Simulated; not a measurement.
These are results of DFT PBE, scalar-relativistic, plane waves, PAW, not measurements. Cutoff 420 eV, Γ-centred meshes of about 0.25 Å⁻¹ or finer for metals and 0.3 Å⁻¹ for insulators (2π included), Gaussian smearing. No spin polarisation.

Temperature and zero-point effects are left out.

Compare these two cells of Ge3P5, each relaxed at this level.

A.

```
Ge P
1.0
    -2.55785    2.55785    5.14140
     2.55785   -2.55785    5.14140
     2.55785    2.55785   -5.14140
Ge P
3 5
Direct
  0.75000 0.25000 0.50000
  0.25000 0.75000 0.50000
  0.50000 0.50000 0.00000
  0.24094 0.24094 0.00000
  0.75906 0.75906 0.00000
  0.50000 0.00000 0.50000
  0.00000 0.50000 0.50000
  0.00000 0.00000 0.00000
```

B.

```
Ge P
1.0
    -2.56268    2.56268    5.12690
     2.56268   -2.56268    5.12690
     2.56268    2.56268   -5.12690
Ge P
3 5
Direct
  0.24438 0.24438 0.00000
  0.75562 0.75562 0.00000
  0.50000 0.50000 0.00000
  0.75000 0.25000 0.50000
  0.25000 0.75000 0.50000
  0.00000 0.00000 0.00000
  0.50000 0.00000 0.50000
  0.00000 0.50000 0.50000
```

Task: Which placement of the atoms is lower in energy, and by how much?

Result: A is lower, by 37 meV/atom. The two share one framework of sites and differ in which element sits where. A has space group I4/mmm (No. 139), 16.8 Å³/atom and no gap on its mesh; B has space group I4/mmm (No. 139), 16.8 Å³/atom and no gap. Counting P atoms around Ge (those within 1.25 times the shortest such distance or 1.15 times the sum of covalent radii, 1.27 where that leaves under three; a slash parts the counts of unlike sites), A has Ge 6 and B has Ge 4/5. B holds Ge–Ge units of three or more atoms (shortest 2.62 Å); in A the shortest Ge–Ge distance is 3.62 Å. Even the lower one lies +0.11 eV/atom against the reference forms of the elements (uncorrected), so neither is stable at this level. In A, Ge on a site of symmetry -4m2 has 6 P at 2.56–2.57 Å; around Ge on a site of symmetry 4/mmm lie 6 P at 2.56–2.66 Å; P on a site of symmetry 4mm is surrounded by 1 P at 2.48 Å and 5 Ge at 2.56–2.66 Å; 2 more sites not described. In B, around Ge on a site of symmetry 4mm lie 5 P at 2.51–2.56 Å and 1 Ge at 2.62 Å; around Ge on a site of symmetry 4/mmm lie 4 P at 2.56 Å and 2 Ge at 2.62 Å; P on a site of symmetry -4m2 is surrounded by 4 Ge at 2.56 Å and 2 P at 2.56 Å; 2 more sites not described. Both come from trial cells of a structure search, whose lowest cell (R3m, 17.8 Å³/atom) lies 65 meV/atom below the lower of the two.

In I4/mmm at 16.8 Å³/atom an odd number of electrons in the primitive cell allows no gap without spin; a larger cell or a magnetic state could open one. Cells relaxed within their symmetry can be saddle points.

Timing: 3 of the runs behind this (PBE cell relaxation; inputs of 8 atoms) took 59 to 95 s of wall time each, on one thread of Intel Xeon Platinum 8488C (Sapphire Rapids). Launch command: `dft run input.yaml --threads 1 --pin off --max-ram 2560MiB --backend cpu --events-out ev --progress --plain --runs-dir out`. The hosts were shared with other jobs. The program was a development build.
